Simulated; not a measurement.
**Eigenvalues along a path: AgI**

```
Ag I
1.0
     0.00000    2.87370    2.87370
     2.87370    0.00000    2.87370
     2.87370    2.87370    0.00000
Ag I
1 1
Direct
  0.00000 0.00000 0.00000
  0.25000 0.25000 0.25000
```

The base volume is that of a database entry, with shape and atoms relaxed on PAW files at held volume, so it needn't be at zero pressure; the structure needn't be the stable phase, at rest or compressed.

Computed with an electronic-structure code; functional r²SCAN, scalar-relativistic. Settings: a Γ-centred 8×8×8 k mesh, Fermi–Dirac smearing of 0.03 eV, no spin polarisation. Methods: LAPW: all electrons, basis error target 1 meV/atom.

This run: volume at 0.7 of the series' base cell.

Spin–orbit coupling is left out, which matters for the heavy atoms.

Path points, in fractions of the reciprocal vectors: Γ (0.000, 0.000, 0.000), X (-0.500, -0.500, 0.000), U (-0.375, -0.375, 0.250), K (-0.375, 0.000, 0.375), L (0.000, 0.000, 0.500), W (-0.500, -0.250, 0.250). The distance column jumps between branches of the path. Levels in eV from the valence-band top; bands 19 to 31, counted from the lowest band of the run. The gap is 1.90 eV, the pressure 34.3 GPa.

```
# k(1/Å) point b19 b20 b21 b22 b23 b24 b25 b26 b27 b28 b29 b30 b31
0.000 Γ -16.01 -7.36 -7.36 -7.36 -5.51 -5.51 0.00 0.00 0.00 1.90 5.37 5.37 5.37
0.182 - -15.94 -7.41 -7.32 -7.32 -5.53 -5.49 -0.49 -0.31 -0.31 2.50 4.96 5.72 5.72
0.364 - -15.77 -7.52 -7.20 -7.20 -5.60 -5.46 -1.34 -1.04 -1.04 3.45 4.27 6.60 6.60
0.547 - -15.53 -7.67 -7.01 -7.01 -5.66 -5.42 -2.27 -1.91 -1.91 3.38 4.25 7.77 7.78
0.729 - -15.26 -7.78 -6.77 -6.77 -5.64 -5.37 -3.23 -2.71 -2.71 3.00 4.03 8.85 9.16
0.911 - -15.06 -7.85 -6.54 -6.54 -5.47 -5.34 -4.10 -3.30 -3.30 2.82 3.71 10.24 10.65
1.093 X -14.99 -7.87 -6.43 -6.43 -5.32 -5.26 -4.57 -3.53 -3.53 2.79 3.57 10.93 11.39
1.158 - -14.99 -7.86 -6.44 -6.43 -5.33 -5.25 -4.60 -3.55 -3.51 2.83 3.62 10.75 10.98
1.222 - -14.99 -7.82 -6.46 -6.43 -5.34 -5.22 -4.70 -3.61 -3.44 2.95 3.78 10.35 10.47
1.286 - -14.99 -7.77 -6.49 -6.42 -5.37 -5.18 -4.84 -3.68 -3.33 3.08 4.07 9.89 9.97
1.351 - -14.99 -7.70 -6.54 -6.40 -5.39 -5.21 -4.94 -3.75 -3.19 3.20 4.49 9.43 9.49
1.415 - -15.00 -7.62 -6.59 -6.39 -5.42 -5.38 -4.91 -3.81 -3.02 3.32 4.99 9.00 9.04
1.480 U -15.01 -7.53 -6.64 -6.38 -5.58 -5.45 -4.82 -3.86 -2.82 3.44 5.51 8.63 8.63
2.149 K -15.01 -7.53 -6.64 -6.38 -5.58 -5.45 -4.82 -3.86 -2.82 3.44 5.51 8.63 8.63
2.342 - -15.09 -7.30 -6.82 -6.71 -5.67 -5.53 -4.49 -3.80 -2.15 3.89 6.16 7.60 7.89
2.536 - -15.26 -7.24 -7.12 -6.99 -5.58 -5.44 -4.01 -3.28 -1.43 4.36 5.62 6.78 6.86
2.729 - -15.50 -7.43 -7.14 -7.13 -5.60 -5.44 -3.09 -2.39 -0.80 4.19 5.52 5.93 6.31
2.922 - -15.75 -7.46 -7.25 -7.22 -5.57 -5.48 -1.95 -1.29 -0.33 3.40 5.20 5.84 6.12
3.115 - -15.94 -7.40 -7.33 -7.32 -5.52 -5.50 -0.74 -0.36 -0.08 2.50 5.21 5.49 5.73
3.309 Γ -16.01 -7.36 -7.36 -7.36 -5.51 -5.51 0.00 0.00 0.00 1.90 5.37 5.37 5.37
3.467 - -15.96 -7.38 -7.34 -7.34 -5.51 -5.51 -0.60 -0.11 -0.11 2.32 5.31 5.51 5.51
3.624 - -15.83 -7.43 -7.28 -7.28 -5.52 -5.52 -1.73 -0.40 -0.40 2.86 5.44 5.83 5.83
3.782 - -15.65 -7.46 -7.20 -7.20 -5.52 -5.52 -2.93 -0.77 -0.77 3.03 6.08 6.08 6.10
3.940 - -15.45 -7.42 -7.13 -7.13 -5.50 -5.50 -4.01 -1.13 -1.13 2.98 6.11 6.11 6.99
4.098 - -15.30 -7.32 -7.08 -7.08 -5.46 -5.46 -4.82 -1.38 -1.38 2.90 6.05 6.05 7.53
4.255 L -15.24 -7.25 -7.07 -7.07 -5.44 -5.44 -5.13 -1.48 -1.48 2.86 6.02 6.02 7.66
4.384 - -15.23 -7.23 -7.07 -7.04 -5.45 -5.44 -5.12 -1.73 -1.57 3.14 5.70 6.17 8.09
4.513 - -15.18 -7.21 -7.06 -6.93 -5.50 -5.44 -5.07 -2.31 -1.83 3.75 5.25 6.61 8.55
4.642 - -15.12 -7.24 -7.02 -6.72 -5.59 -5.41 -4.96 -2.97 -2.22 4.41 4.99 7.02 8.52
4.771 - -15.05 -7.29 -6.94 -6.51 -5.66 -5.36 -4.82 -3.60 -2.65 4.82 5.19 6.86 8.28
4.900 - -15.00 -7.32 -6.85 -6.44 -5.65 -5.21 -4.70 -4.13 -3.02 4.92 5.79 6.55 7.56
5.029 W -14.99 -7.34 -6.80 -6.46 -5.63 -5.03 -4.68 -4.40 -3.16 4.98 6.05 6.75 6.87
5.120 - -14.99 -7.40 -6.74 -6.46 -5.60 -5.02 -4.78 -4.28 -3.18 4.67 5.58 7.13 7.40
5.211 - -14.99 -7.54 -6.63 -6.45 -5.53 -4.98 -4.93 -4.08 -3.22 4.12 4.93 7.92 8.23
5.302 - -14.99 -7.67 -6.54 -6.45 -5.44 -5.07 -4.89 -3.87 -3.30 3.58 4.37 8.84 9.09
5.393 - -14.99 -7.78 -6.48 -6.44 -5.37 -5.17 -4.76 -3.70 -3.40 3.16 3.94 9.79 9.90
5.484 - -14.99 -7.85 -6.44 -6.43 -5.34 -5.24 -4.63 -3.58 -3.49 2.88 3.66 10.59 10.71
5.575 X -14.99 -7.87 -6.43 -6.43 -5.32 -5.26 -4.57 -3.53 -3.53 2.79 3.57 10.93 11.39
```

Run time: the run behind this (2 atoms in its input) took 43 s of wall time on one thread of Arm Neoverse V1, with a peak memory of 0.41 GiB. Launch command: `dft run input.yaml --threads 1 --pin off --max-ram 2048MiB --backend cpu --events-out ev --progress --plain --runs-dir out`. The host was shared, and the program was a development build.
